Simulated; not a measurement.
**Ho4S: a bulk modulus from differences**

The cell was found from a structure generator's guess, not taken from experiment.

The calculation used an electronic-structure code, DFT PBE, scalar-relativistic, plane waves, PAW, and for the lanthanide a 4f-in-core norm-conserving potential. The final run on the 5-atom cell used 690 eV, a Γ-centred 12×12×4 mesh, 0.10 eV smearing and no spin polarisation.

Space group P-3m1 (No. 164). a = 3.659 Å, b = 3.659 Å, c = 11.974 Å, α = 90.00°, β = 90.00°, γ = 120.00°
```csv
atom,site,symmetry,x,y,z
Ho,2d,3m.,0.3333,0.6667,0.8563
Ho,2d,3m.,0.3333,0.6667,0.3842
S,1a,-3m.,0.0000,0.0000,0.0000
```

The cell was set to several volumes, with shape and atoms relaxed at each where symmetry leaves them free. Pressure is positive in compression, and energies count from the lowest row. No row has a gap on its mesh.

```tsv
row	V (Å³/atom)	P (GPa)	ΔE (meV/atom)
1	24.434	8.14	76.5
2	25.267	5.68	40.9
3	26.100	?	?
4	26.933	1.65	4.1
5	27.766	0.00	0.0
6	28.598	-1.43	3.9
7	29.431	-2.69	14.8
8	30.542	-4.12	38.6
```

Question: Find B = −V·ΔP/ΔV from rows 4 and 6 and from rows 1 and 2, and from the two its slope B′ and its value B0 at zero pressure.

Answer: Rows 4 and 6 give −(26.933 + 28.598)/2 × (-1.43 − (1.65))/(28.598 − 26.933) = 51.4 GPa at a mean pressure of 0.11 GPa. Rows 1 and 2 give −(24.434 + 25.267)/2 × (5.68 − (8.14))/(25.267 − 24.434) = 73.4 GPa at a mean pressure of 6.91 GPa. So B′ = (73.4 − 51.4)/(6.91 − (0.11)) = 3.24 and B0 = 51.4 − 3.24 × (0.11) = 51.0 GPa. A third-order Birch–Murnaghan fit to all the energies gives B0 = 51.1 GPa and B′ = 3.4.

Question: Estimate the pressure and energy of row 3.

Answer: From row 5, V0 = 27.766 × (1 + (0.00)/51.0) = 27.766 Å³/atom. Murnaghan's form P = (B0/B′)·[(V0/V)^B′ − 1] gives (51.0/3.24) × [(27.766/26.100)^3.24 − 1] = 3.49 GPa; the computed pressure is 3.53 GPa, so the estimate is off by -0.04 GPa. The work of compression from row 4, with the mean of the two pressures, gives ΔE = 4.1 + (3.49 + 1.65)/2 × (26.933 − 26.100)/160.2 × 1000 = 17.5 meV/atom (1 eV/Å³ = 160.2 GPa); the computed value is 17.3 meV/atom.

All volumes keep the k mesh of the relaxed cell. A later test with randomly moved atoms came back to the same energy, though modes that don't fit the test's cell weren't probed.

The lanthanide is trivalent by construction, without f bands, f moments or other valences.

Wall times with 5 atoms in the input, where recorded: PBE cell relaxation (2 runs), 13 to 82 s each; PBE fixed-volume relaxation (7 runs), 63 to 86 s each. They ran on one thread of Intel Xeon 6975P-C (Granite Rapids). Launch command: `dft run input.yaml --threads 1 --pin off --max-ram 2816MiB --backend cpu --events-out ev --progress --plain --runs-dir out`. This isn't a like-for-like benchmark. The hosts were shared, and the program was a development build.
